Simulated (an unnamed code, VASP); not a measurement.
# Cross-check of CdTe (F-43m) between VASP and the unnamed code, part 2 of 2

Aim: how closely do two programs agree when they are given the same cell, functional and k mesh? The cell is taken from a series of runs on this material, whose earlier steps may have relaxed, scaled, displaced or heated it; both programs get it as it stands.

VASP 6.6.1 and the unnamed code.

So far. Step 2 (unnamed code: single point, HSE06): The run ends at a pressure of 1.50 GPa.

### Step 3. VASP: single point, HSE06

Level of this step: HSE06; plane waves and PAW (Cd, Te) (VASP).

The same cell, functional, mesh and smearing now go to VASP, with its own data sets.

Lines of VASP's logs that name or quote its potential files are left out.

The run reads the wave functions of an earlier VASP run, which isn't shown here.

Contents of INCAR:

```
SYSTEM = CdTe
PREC = Accurate
ENCUT = 400
EDIFF = 1E-06
NELM = 100
ISMEAR = -1
SIGMA = 0.01
LREAL = .FALSE.
ALGO = Normal
LHFCALC = .TRUE.
AEXX = 0.25
GGA = PE
HFSCREEN = 0.208
LASPH = .TRUE.
NBANDS = 15
PRECFOCK = Fast
LORBIT = 11
LWAVE = .FALSE.
LCHARG = .FALSE.
KPAR = 8
ISIF = 2
```

Contents of POSCAR:

```
CdTe
1.0
    0.0000000000      3.2449118724      3.2449118724
    3.2449118724      0.0000000000      3.2449118724
    3.2449118724      3.2449118724      0.0000000000
Cd Te
1 1
Direct
    0.0000000000      0.0000000000      0.0000000000
    0.2500000000      0.2500000000      0.2500000000
```

Contents of KPOINTS:

```
Automatic mesh
0
Gamma
5 5 5
0 0 0
```

PAW data sets: Cd and Te (PBE family, release 64).

On the command line:

```sh
$ mpirun -np 8 vasp_std
```

Numbers of over 12 decimals in the logs are rounded to 6 here.

Output:

```text
[banner, memory and clock lines left out]
running    8 mpi-ranks, on    1 nodes
 distrk:  each k-point on    1 cores,    8 groups
 distr:  one band on    1 cores,    1 groups

 POSCAR found type information on POSCAR CdTe
 POSCAR found :  2 types and       2 ions
|                                                                             |
|           W    W    AA    RRRRR   N    N  II  N    N   GGGG   !!!           |
|           W    W   A  A   R    R  NN   N  II  NN   N  G    G  !!!           |
|           W    W  A    A  R    R  N N  N  II  N N  N  G       !!!           |
|           W WW W  AAAAAA  RRRRR   N  N N  II  N  N N  G  GGG   !            |
|           WW  WW  A    A  R   R   N   NN  II  N   NN  G    G                |
|           W    W  A    A  R    R  N    N  II  N    N   GGGG   !!!           |
|                                                                             |
|     For optimal performance we recommend to set                             |
|       NCORE = 2 up to number-of-cores-per-socket                            |
|     NCORE specifies how many cores store one orbital (NPAR=cpu/NCORE).      |
|     This setting can greatly improve the performance of VASP for DFT.       |
|     The default, NCORE=1 might be grossly inefficient on modern             |
|     multi-core architectures or massively parallel machines. Do your        |
|     Unfortunately you need to use the default for GW and RPA                |
|     calculations (for HF NCORE is supported but not extensively tested      |
|     yet).                                                                   |
|                                                                             |

 LDA part: xc-table for (Slater+PW92), standard interpolation
 found WAVECAR, reading the header
 POSCAR, INCAR and KPOINTS ok, starting setup
 FFT: planning ... GRIDC
 FFT: planning ... GRID_SOFT
 FFT: planning ... GRID
 reading WAVECAR
 the WAVECAR file was read successfully
 initial charge from wavefunction
 entering main loop
       N       E                     dE             d eps       ncg     rms          rms(c)
DAV:   1    -0.600867654680E+01   -0.60087E+01   -0.11301E+00   300   0.813E+00    0.944E+00
DAV:   2    -0.601531758485E+01   -0.66410E-02   -0.50999E-02   356   0.260E+00    0.617E+00
DAV:   3    -0.601441683686E+01    0.90075E-03   -0.36090E-03   450   0.694E-01    0.379E+00
DAV:   4    -0.601414512439E+01    0.27171E-03   -0.31306E-04   377   0.172E-01    0.226E+00
DAV:   5    -0.601407292641E+01    0.72198E-04   -0.73775E-05   356   0.667E-02    0.135E+00
DAV:   6    -0.601405748142E+01    0.15445E-04   -0.17382E-05   335   0.330E-02    0.813E-01
DAV:   7    -0.601405347527E+01    0.40061E-05   -0.25084E-06   302   0.145E-02    0.488E-01
DAV:   8    -0.601405325492E+01    0.22035E-06   -0.80626E-07   262   0.832E-03
   1 F= -.60140533E+01 E0= -.60140533E+01  d E =-.115560E-13
```

OUTCAR, selected parts (step 3):

```text
ion  position               nearest neighbor table
   1  0.000  0.000  0.000-   2 2.81   2 2.81   2 2.81   2 2.81
   2  0.250  0.250  0.250-   1 2.81   1 2.81   1 2.81   1 2.81

  LATTYP: Found a face centered cubic cell.
 ALAT       =     6.4898237448

 Subroutine GETGRP returns: Found 24 space group operations
 (whereof 24 operations were pure point group operations)

The static configuration has the point symmetry T_d .

 Found     10 irreducible k-points:

   k-points           NKPTS =     10   k-points in BZ     NKDIM =    125   number of bands    NBANDS=     15

   dimension x,y,z NGX =    30 NGY =   30 NGZ =   30
   dimension x,y,z NGXF=    60 NGYF=   60 NGZF=   60

   ENCUT  =  400.0 eV  29.40 Ry    5.42 a.u.   7.48  7.48  7.48*2*pi/ulx,y,z

   NELECT =      18.0000    total number of electrons

 k-points in reciprocal lattice and weights: Automatic mesh
   0.00000000  0.00000000  0.00000000       0.008
   0.20000000  0.00000000  0.00000000       0.064
   0.40000000  0.00000000  0.00000000       0.064
   0.20000000  0.20000000  0.00000000       0.048
   0.40000000  0.20000000  0.00000000       0.192
  -0.40000000  0.20000000  0.00000000       0.192
  -0.20000000  0.20000000  0.00000000       0.096
   0.40000000  0.40000000  0.00000000       0.048
  -0.40000000  0.40000000  0.00000000       0.096
  -0.40000000  0.40000000  0.20000000       0.192

  exchange ACFDT corr.  =         0.00000000  see jH, gK, PRB 81, 115126

 average (electrostatic) potential at core
       1 -32.6760       2 -87.5281

 E-fermi :   2.0832

 k-point     1 :       0.0000    0.0000    0.0000
  band No.  band energies     occupation
    ...
      5      -7.5068      2.00000
      6      -7.5068      2.00000
      7       1.8051      2.00000
      8       1.8051      2.00000
      9       1.8051      2.00000
     10       3.3408      0.00000
     11       7.2766      0.00000
     12       7.2766      0.00000
     13       7.2766      0.00000
     14      10.3009      0.00000
    ...

 k-point     2 :       0.2000    0.0000    0.0000
  band No.  band energies     occupation
    ...
      5      -7.5078      2.00000
      6      -7.5078      2.00000
      7      -0.4001      2.00000
      8       1.4820      2.00000
      9       1.4820      2.00000
     10       4.5363      0.00000
     11       7.5872      0.00000
     12       7.7384      0.00000
     13       7.7384      0.00000
     14      11.1311      0.00000
    ...

 k-point     3 :       0.4000    0.0000    0.0000
  band No.  band energies     occupation
    ...
      5      -7.5017      2.00000
      6      -7.1828      2.00000
      7      -2.5570      2.00000
      8       1.0483      2.00000
      9       1.0483      2.00000
     10       4.4605      0.00000
     11       7.8899      0.00000
     12       7.8899      0.00000
     13       9.5751      0.00000
     14      10.9807      0.00000
    ...

  Total        0.4792886      0.4792886      0.4792886      0.0000000     -0.0000000      0.0000000
  in kB       11.2374808     11.2374808     11.2374808      0.0000000     -0.0000000      0.0000000
  external PRESSURE =      11.2374808 kB  Pullay stress =       0.0000000 kB

  energy-cutoff  :      400.00
  volume of cell :       68.33
      direct lattice vectors                 reciprocal lattice vectors
     0.000000000  3.244911872  3.244911872    -0.154087390  0.154087390  0.154087390
     3.244911872  0.000000000  3.244911872     0.154087390 -0.154087390  0.154087390
     3.244911872  3.244911872  0.000000000     0.154087390  0.154087390 -0.154087390

 POSITION                                       TOTAL-FORCE (eV/Angst)
 -----------------------------------------------------------------------------------
      0.00000      0.00000      0.00000        -0.000000     -0.000000     -0.000000
      1.62246      1.62246      1.62246         0.000000      0.000000      0.000000
 -----------------------------------------------------------------------------------
    total drift:                               -0.000001      0.000008      0.000006

  FREE ENERGIE OF THE ION-ELECTRON SYSTEM (eV)
  ---------------------------------------------------
  free  energy   TOTEN  =        -6.0140532549 eV

  energy  without entropy=       -6.0140532549  energy(sigma->0) =       -6.01405325

 total charge
# of ion       s       p       d       tot
------------------------------------------
    1        0.440   0.311   9.571  10.323
    2        1.308   2.231   0.020   3.558
--------------------------------------------------
tot          1.748   2.542   9.591  13.881

[... 3 further parts left out ...]
```

The run ends at a pressure of 1.12 GPa.

### Step 4. Differences

Known differences besides the potentials themselves: exact exchange at q = 0 is treated differently, which shows on coarse meshes; VASP keeps PBE cores, the unnamed code makes them for the functional; the data sets hold 36 valence electrons in the unnamed code (on its PAW soft_1 files) and 18 in VASP; the cutoff is 420 eV in the unnamed code and 400 eV in VASP; VASP takes a coarser grid for exact exchange (PRECFOCK = Fast). Total energies have different zeros and are not compared.

Both answers:

| quantity | unnamed code | VASP | difference |
| --- | --- | --- | --- |
| pressure (GPa) | 1.50 | 1.12 | +0.38 |
| gap on the k mesh (eV) | 1.622 | 1.536 | +0.087 |

A gap on the mesh is an upper bound, since the band edges may lie between its points.

### Step 5. What came out

| Quantity | Value |
| --- | --- |
| difference in gap on the k mesh (single point, HSE06) | 0.087 eV |

In words: The difference in gap on the k mesh is 0.087 eV (single point, HSE06), beyond the 0.08 eV picked in this series as the mark of a large difference. The data sets hold unlike numbers of valence electrons (36 in the unnamed code and 18 in VASP), so part of the differences may come from the potentials. What causes the difference of the single point, HSE06 pair stays open here. How closely two codes agree says nothing of how well the functional describes the real material.

[Lines on the potential files, build, host, timing and source positions are cut from VASP's logs without a mark.]

[Logs are printed without paths, hosts, clocks, repeated set-up lines and the standing remarks that a program may print on its own settings, such as how far it seeks lower states.]

[Hosts, paths, dates, database ids (printed as entryN), source tags and the programs' standing remarks are cut or masked in the printed files.]

[VASP runs that did not converge can be left out without a line of their own.]
